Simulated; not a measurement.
# Single run: NiCl2

The command:

```bash
dft run input.yaml --threads 1 --pin off --max-ram 2560MiB --backend cpu --events-out ev --progress --plain --runs-dir out
```

The input file (plane waves):

```yaml
crystal:
  lattice:
    - [5.72479483, 0.0, 0.0]
    - [0.0, 5.72479483, 0.0]
    - [0.0, 0.0, 3.76320348]
  atoms:
    - { symbol: Ni, position: [0.0, 0.0, 0.0], spin: 1.4 }
    - { symbol: Ni, position: [0.5, 0.5, 0.5], spin: -1.4 }
    - { symbol: Cl, position: [0.304, 0.304, 0.0] }
    - { symbol: Cl, position: [0.696, 0.696, 0.0] }
    - { symbol: Cl, position: [0.804, 0.196, 0.5] }
    - { symbol: Cl, position: [0.196, 0.804, 0.5] }
kpoints:
  mp_grid: { grid: [3, 3, 5], shift: [0, 0, 0], kspacing: 0.3 }
magnetization:
  spin_polarized: true
scf:
  occupations: { method: fermi_dirac, width: 0.0714 }
  max_iter: 75
hamiltonian:
  pseudopotentials: { kind: paw }
  xc: pbe
basis:
  ecutwfc: 420
output:
  forces: true
  stress: true
  eigenvalues: true
```

Origin of the cell: a known structure type with other elements, at an estimated volume, so it need not be a known compound.

Output:

```
Error: invalid value for `kpoints.mp_grid.kspacing`: mutually exclusive with `grid` — set one or the other
```

Problem. Why did it fail?

Solution. It holds a mesh and a spacing together: `kpoints.mp_grid.kspacing` typed as 0.3. The input was rejected before any iteration.

Run time: the run behind this (6 atoms in its input) lasted 0.05 s of wall time on one thread of Intel Xeon 6975P-C (Granite Rapids). The host was shared, and the program was a development build.
